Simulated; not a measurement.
**LaF3 (Na3As type): how the settings move a single-point run**

How sensitive is a single-point run of LaF3 (Na3As type) to its settings? A reference run comes first, then five runs with altered input.

Method: reference: DFT PBE, scalar-relativistic, plane waves, PAW.

1 further run of the same task is left out (set aside as unsound or not needed).

## 1. The system as given

It takes space group P6_3/mmc (No. 194, hexagonal). Conventional cell: a = 4.198 Å, b = 4.198 Å, c = 7.385 Å, α = 90.00°, β = 90.00°, γ = 120.00°. La (site symmetry -6m2) has 11 F at 2.42 to 2.73 Å as nearest neighbours. Around F (site symmetry -6m2) lie 3 La at 2.42 Å. F (site symmetry 3m) is surrounded by 4 La at 2.43 to 2.73 Å.

As a file:

```
CELL_PARAMETERS angstrom
4.19815 0.00000 0.00000
-2.09908 3.63570 0.00000
0.00000 0.00000 7.38459
ATOMIC_POSITIONS crystal
La 0.33333 0.66667 0.25000
La 0.66667 0.33333 0.75000
F 0.00000 0.00000 0.25000
F 0.00000 0.00000 0.75000
F 0.33333 0.66667 0.92154
F 0.66667 0.33333 0.42154
F 0.66667 0.33333 0.07846
F 0.33333 0.66667 0.57846
```

## 2. Baseline

input.yaml

```yaml
crystal:
  lattice:
    - [4.1981500115, 1.0e-10, 0.0]
    - [-2.0990750058, 3.6357045589, 0.0]
    - [0.0, 0.0, 7.3845925415]
  atoms:
    - { symbol: La, position: [0.3333333333, 0.6666666667, 0.25] }
    - { symbol: La, position: [0.6666666667, 0.3333333333, 0.75] }
    - { symbol: F, position: [0.0, 0.0, 0.25] }
    - { symbol: F, position: [0.0, 0.0, 0.75] }
    - { symbol: F, position: [0.3333333333, 0.6666666667, 0.9215400707] }
    - { symbol: F, position: [0.6666666667, 0.3333333333, 0.4215400707] }
    - { symbol: F, position: [0.6666666667, 0.3333333333, 0.0784599293] }
    - { symbol: F, position: [0.3333333333, 0.6666666667, 0.5784599293] }
basis:
  ecutwfc: 420
  ecutrho_ratio: 4
kpoints:
  mp_grid: { grid: [8, 8, 4] }
  band_path:
    path:
      - [[0.0, 0.0, 0.0], [0.5, 0.0, 0.0], [0.33333333, 0.33333333, 0.0], [0.0, 0.0, 0.0], [0.0, 0.0, 0.5], [0.5, 0.0, 0.5], [0.33333333, 0.33333333, 0.5], [0.0, 0.0, 0.5]]
      - [[0.5, 0.0, 0.5], [0.5, 0.0, 0.0]]
      - [[0.33333333, 0.33333333, 0.5], [0.33333333, 0.33333333, 0.0]]
    npoints: 14
hamiltonian:
  xc: pbe
scf:
  occupations: { method: gaussian, width: 0.05 }
  n_extra_bands: 25
output:
  forces: true
  stress: true
  eigenvalues: true
  populations: true
  hubbard: { sites: [{ species: La, l: f }] }
  dos: { projected: true, de: 0.02, nscf_kmesh: { grid: [12, 12, 6] } }
  bader: true
  write_density: true
  write_potential: true
  elf: true
  volumetric_format: npy
```

Run with:

```
$ dft run input.yaml --threads 4 --pin off --max-ram 8192MiB --backend cpu --events-out ev --progress --plain --runs-dir out
```

## 3. Changing settings: dispersion d3bj, scf.algorithm direct_min

input.yaml

```yaml
crystal:
  lattice:
    - [4.198150011554, 7.886764868561e-11, 0.0]
    - [-2.099075005845, 3.635704558864, 0.0]
    - [0.0, 0.0, 7.3845925415]
  atoms:
    - { symbol: La, position: [0.3333333333333, 0.6666666666667, 0.25] }
    - { symbol: La, position: [0.6666666666667, 0.3333333333333, 0.75] }
    - { symbol: F, position: [0.0, 0.0, 0.25] }
    - { symbol: F, position: [0.0, 0.0, 0.75] }
    - { symbol: F, position: [0.3333333333333, 0.6666666666667, 0.9215400707] }
    - { symbol: F, position: [0.6666666666667, 0.3333333333333, 0.4215400707] }
    - { symbol: F, position: [0.6666666666667, 0.3333333333333, 0.0784599293] }
    - { symbol: F, position: [0.3333333333333, 0.6666666666667, 0.5784599293] }
basis:
  ecutwfc: 420
  ecutrho_ratio: 4
kpoints:
  mp_grid: { grid: [8, 8, 4] }
hamiltonian:
  xc: pbe
  dispersion: d3bj
scf:
  occupations: { method: gaussian, width: 0.05 }
  algorithm: direct_min
output:
  forces: true
  stress: true
```

## 4. Variant: xc revpbe

input.yaml

```yaml
crystal:
  lattice:
    - [4.198150011554, 7.886764868561e-11, 0.0]
    - [-2.099075005845, 3.635704558864, 0.0]
    - [0.0, 0.0, 7.3845925415]
  atoms:
    - { symbol: La, position: [0.3333333333333, 0.6666666666667, 0.25] }
    - { symbol: La, position: [0.6666666666667, 0.3333333333333, 0.75] }
    - { symbol: F, position: [0.0, 0.0, 0.25] }
    - { symbol: F, position: [0.0, 0.0, 0.75] }
    - { symbol: F, position: [0.3333333333333, 0.6666666666667, 0.9215400707] }
    - { symbol: F, position: [0.6666666666667, 0.3333333333333, 0.4215400707] }
    - { symbol: F, position: [0.6666666666667, 0.3333333333333, 0.0784599293] }
    - { symbol: F, position: [0.3333333333333, 0.6666666666667, 0.5784599293] }
basis:
  ecutwfc: 420
  ecutrho_ratio: 4
kpoints:
  mp_grid: { grid: [8, 8, 4] }
hamiltonian:
  xc: revpbe
scf:
  occupations: { method: gaussian, width: 0.05 }
output:
  forces: true
  stress: true
```

## 5. Changed: xc pbesol, preconditioner none

input.yaml

```yaml
crystal:
  lattice:
    - [4.198150011554, 7.886764868561e-11, 0.0]
    - [-2.099075005845, 3.635704558864, 0.0]
    - [0.0, 0.0, 7.3845925415]
  atoms:
    - { symbol: La, position: [0.3333333333333, 0.6666666666667, 0.25] }
    - { symbol: La, position: [0.6666666666667, 0.3333333333333, 0.75] }
    - { symbol: F, position: [0.0, 0.0, 0.25] }
    - { symbol: F, position: [0.0, 0.0, 0.75] }
    - { symbol: F, position: [0.3333333333333, 0.6666666666667, 0.9215400707] }
    - { symbol: F, position: [0.6666666666667, 0.3333333333333, 0.4215400707] }
    - { symbol: F, position: [0.6666666666667, 0.3333333333333, 0.0784599293] }
    - { symbol: F, position: [0.3333333333333, 0.6666666666667, 0.5784599293] }
basis:
  ecutwfc: 420
  ecutrho_ratio: 4
kpoints:
  mp_grid: { grid: [8, 8, 4] }
hamiltonian:
  xc: pbesol
scf:
  occupations: { method: gaussian, width: 0.05 }
  mixing: { preconditioner: none }
output:
  forces: true
  stress: true
```

## 6. Changed: occupations.method methfessel_paxton, occupations.width 0.001

input.yaml

```yaml
crystal:
  lattice:
    - [4.198150011554, 7.886764868561e-11, 0.0]
    - [-2.099075005845, 3.635704558864, 0.0]
    - [0.0, 0.0, 7.3845925415]
  atoms:
    - { symbol: La, position: [0.3333333333333, 0.6666666666667, 0.25] }
    - { symbol: La, position: [0.6666666666667, 0.3333333333333, 0.75] }
    - { symbol: F, position: [0.0, 0.0, 0.25] }
    - { symbol: F, position: [0.0, 0.0, 0.75] }
    - { symbol: F, position: [0.3333333333333, 0.6666666666667, 0.9215400707] }
    - { symbol: F, position: [0.6666666666667, 0.3333333333333, 0.4215400707] }
    - { symbol: F, position: [0.6666666666667, 0.3333333333333, 0.0784599293] }
    - { symbol: F, position: [0.3333333333333, 0.6666666666667, 0.5784599293] }
basis:
  ecutwfc: 420
  ecutrho_ratio: 4
kpoints:
  mp_grid: { grid: [8, 8, 4] }
hamiltonian:
  xc: pbe
scf:
  occupations: { method: methfessel_paxton, width: 0.001 }
output:
  forces: true
  stress: true
```

## 7. Variant: mp_grid.grid [5, 5, 3], xc revpbe

input.yaml

```yaml
crystal:
  lattice:
    - [4.198150011554, 7.886764868561e-11, 0.0]
    - [-2.099075005845, 3.635704558864, 0.0]
    - [0.0, 0.0, 7.3845925415]
  atoms:
    - { symbol: La, position: [0.3333333333333, 0.6666666666667, 0.25] }
    - { symbol: La, position: [0.6666666666667, 0.3333333333333, 0.75] }
    - { symbol: F, position: [0.0, 0.0, 0.25] }
    - { symbol: F, position: [0.0, 0.0, 0.75] }
    - { symbol: F, position: [0.3333333333333, 0.6666666666667, 0.9215400707] }
    - { symbol: F, position: [0.6666666666667, 0.3333333333333, 0.4215400707] }
    - { symbol: F, position: [0.6666666666667, 0.3333333333333, 0.0784599293] }
    - { symbol: F, position: [0.3333333333333, 0.6666666666667, 0.5784599293] }
basis:
  ecutwfc: 420
  ecutrho_ratio: 4
kpoints:
  mp_grid: { grid: [5, 5, 3] }
hamiltonian:
  xc: revpbe
scf:
  occupations: { method: gaussian, width: 0.05 }
output:
  forces: true
  stress: true
  write_density: true
  write_potential: true
  elf: true
  volumetric_format: npy
```

Q: Predict the outcome of this session. Wanted: for each run, ending; energy change; pressure; gap; force.

**Answer**, as computed:

```tsv
run	ending	energy change	pressure (GPa)	gap (eV)	force (eV/Å)	cycles	time
reference	converged	0	0.0	5.81	0.00	7	23 s
1: dispersion d3bj, scf.algorithm direct_min	converged	-156.6 meV/atom (offset of the dispersion model)	-1.8	5.81	0.00	6	7.9 s
2: xc revpbe	converged	not comparable	3.1	5.78	0.02	7	2.3 s
3: xc pbesol, preconditioner none	converged	not comparable	-5.0	5.81	0.00	7	2.3 s
4: occupations.method methfessel_paxton, occupations.width 0.001	converged	0.0 meV/atom (σ→0)	0.0	5.81	0.00	7	2.4 s
5: mp_grid.grid [5, 5, 3], xc revpbe	converged	not comparable	3.1	5.79	0.02	7	1.3 s
```

Times don't compare one to one where runs were asked for different outputs or read a saved state (see the inputs); cycles may leave out searches for a lower state.

Residual by cycle in the longest SCF loop of each run; runs are numbered as in the table. The quantity is the density residual dr2, in eV.

```tsv
cycle	reference	run 1	run 2	run 3	run 4	run 5
1	0.00174	0.00175	0.0174	0.193	0.00157	0.0174
2	3.5e-4	0.00438	0.00128	0.0707	3.0e-4	0.00128
3	1.0e-4	2.4e-4	5.3e-4	6.0e-4	9.2e-5	5.3e-4
4	6.6e-6	9.5e-6	1.0e-5	7.0e-5	5.8e-6	9.6e-6
5	2.3e-6	1.3e-6	4.5e-6	2.5e-5	1.8e-6	3.3e-6
6	3.2e-7	2.8e-8	4.1e-7	6.9e-7	1.5e-7	4.6e-7
7	1.6e-8	-	4.8e-8	1.9e-8	1.6e-8	5.2e-8
```

**Reading.** «occupations.method methfessel_paxton, occupations.width 0.001» leaves the energy as it was. The gap of the reference lacks spin-orbit coupling, though the cell holds La.

Run times: 6 timed runs behind this (inputs of 8 atoms) needed 1.3 to 23 s of wall time each (median 2.4 s), on 4 threads of Arm Neoverse V1. Among them: PBE single point, 23 s. The hosts were shared, so the times are rough. The program was a development build.
